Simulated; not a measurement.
# InGaTe2 under compression: one row to predict

The cell was found from a structure generator's guess, not taken from experiment.

All numbers below come from DFT PBE, scalar-relativistic, plane waves, PAW. The final run on the 4-atom cell used 420 eV, a Γ-centred 10×10×8 mesh, 0.10 eV smearing and no spin polarisation.

Space group P4/mmm (No. 123). a = 4.344 Å, b = 4.344 Å, c = 6.088 Å, α = 90.00°, β = 90.00°, γ = 90.00°
```json
{"atom": "In", "site": "1a", "symmetry": "4/mmm", "x": "0.0000", "y": "0.0000", "z": "0.0000"}
{"atom": "Ga", "site": "1d", "symmetry": "4/mmm", "x": "0.5000", "y": "0.5000", "z": "0.5000"}
{"atom": "Te", "site": "1c", "symmetry": "4/mmm", "x": "0.5000", "y": "0.5000", "z": "0.0000"}
{"atom": "Te", "site": "1b", "symmetry": "4/mmm", "x": "0.0000", "y": "0.0000", "z": "0.5000"}
```

The cell was set to several volumes, with shape and atoms relaxed at each where symmetry leaves them free. Pressure is positive in compression, and energies count from the lowest row. No row has a gap on its mesh.

```csv
row,V (Å³/atom),P (GPa),ΔE (meV/atom)
1,25.272,7.44,69.9
2,26.134,?,?
3,26.996,3.03,15.2
4,27.857,1.37,3.5
5,28.719,-0.01,0.0
6,29.580,-1.17,3.3
7,30.442,-2.14,12.3
8,31.591,-3.18,31.7
```

Problem. Find B = −V·ΔP/ΔV from rows 4 and 6 and from rows 1 and 3, and from the two its slope B′ and its value B0 at zero pressure.

Solution. Rows 4 and 6 give −(27.857 + 29.580)/2 × (-1.17 − (1.37))/(29.580 − 27.857) = 42.3 GPa at a mean pressure of 0.10 GPa. Rows 1 and 3 give −(25.272 + 26.996)/2 × (3.03 − (7.44))/(26.996 − 25.272) = 66.9 GPa at a mean pressure of 5.24 GPa. So B′ = (66.9 − 42.3)/(5.24 − (0.10)) = 4.79 and B0 = 42.3 − 4.79 × (0.10) = 41.8 GPa. A third-order Birch–Murnaghan fit to all the energies gives B0 = 42.4 GPa and B′ = 5.0.

Problem. Estimate the pressure and energy of row 2.

Solution. From row 5, V0 = 28.719 × (1 + (-0.01)/41.8) = 28.712 Å³/atom. Murnaghan's form P = (B0/B′)·[(V0/V)^B′ − 1] gives (41.8/4.79) × [(28.712/26.134)^4.79 − 1] = 4.97 GPa; the computed pressure is 5.03 GPa, so the estimate is off by -0.06 GPa. The work of compression from row 3, with the mean of the two pressures, gives ΔE = 15.2 + (4.97 + 3.03)/2 × (26.996 − 26.134)/160.2 × 1000 = 36.7 meV/atom (1 eV/Å³ = 160.2 GPa); the computed value is 36.6 meV/atom.

Spin–orbit coupling, which can matter for Te, is left out. All volumes keep the k mesh of the relaxed cell. A structure relaxed within its symmetry needn't be a true minimum.

Wall time of the runs with 4 atoms in the input, where recorded: PBE fixed-volume relaxation (7 runs), 22 to 37 s each; PBE cell relaxation, 27 s. They ran on one thread of Intel Xeon Gold 6455B (Sapphire Rapids). Launch command: `dft run input.yaml --threads 1 --pin off --max-ram 3072MiB --backend cpu --events-out ev --progress --plain --runs-dir out`. This isn't a like-for-like benchmark. The hosts were shared with other jobs. The program was a development build.
